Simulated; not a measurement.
The guess for LaB6 was made by a generator: species swapped into a database cell of KB6 (Pm-3m, No. 221), with La on the K sites. Its size is a rough estimate.

```cif
data_structure
_symmetry_space_group_name_H-M 'P 1'
_symmetry_Int_Tables_number 1
_cell_length_a 4.1208
_cell_length_b 4.1208
_cell_length_c 4.1208
_cell_angle_alpha 90.000
_cell_angle_beta 90.000
_cell_angle_gamma 90.000
_cell_volume 69.98
loop_
_atom_site_label
_atom_site_type_symbol
_atom_site_fract_x
_atom_site_fract_y
_atom_site_fract_z
_atom_site_occupancy
La1 La 0.50000 0.50000 0.50000 1
B1 B 0.69892 0.00000 0.00000 1
B2 B 0.30108 0.00000 0.00000 1
B3 B 0.00000 0.00000 0.69892 1
B4 B 0.00000 0.00000 0.30108 1
B5 B 0.00000 0.30108 0.00000 1
B6 B 0.00000 0.69892 0.00000 1
```

Theory: DFT PBE, scalar-relativistic, plane waves, PAW. Cutoff 420 eV, Gaussian smearing, Γ-centred meshes. Cell and atoms relax first on a coarse mesh, the cell is then made exact in the group found at 0.06 to 0.08 Å, and last on a converged mesh; the steps can't lower the symmetry of their start. No spin polarisation.

A guess keeps its type if space group and coordination stay and the shape of the cell changes little (axis ratios within about 15 %, angles within 6°); the volume may change.

Question: Will the relaxed cell still be of the starting type?

Answer: It keeps its type. The symmetry stays Pm-3m (No. 221). The volume per atom grows by 2.5 %, from 10.0 to 10.2 Å³. The shortest distance goes from 1.64 Å (B–B) to 1.66 Å (B–B). Counting neighbours within 15 % of an atom's shortest distance, the start has B 5, La 24 and the end B 5, La 24.

The last run used an 8×8×8 mesh for its 7-atom cell and Gaussian smearing of 0.10 eV. The cell is a metal run without spin; a magnetic state may lie lower. A later test with randomly moved atoms came back to the same energy, though modes that don't fit the test's cell weren't probed.

Of two of the runs behind this (PBE cell relaxation; inputs of 7 atoms), the shorter took 3.2 s of wall time and the longer 6.8 s, on one thread of Intel Xeon 6975P-C (Granite Rapids). Launch command: `dft run input.yaml --threads 1 --pin off --max-ram 2560MiB --backend cpu --events-out ev --progress --plain --runs-dir out`. The hosts were shared, so the times are rough. The program was a development build.
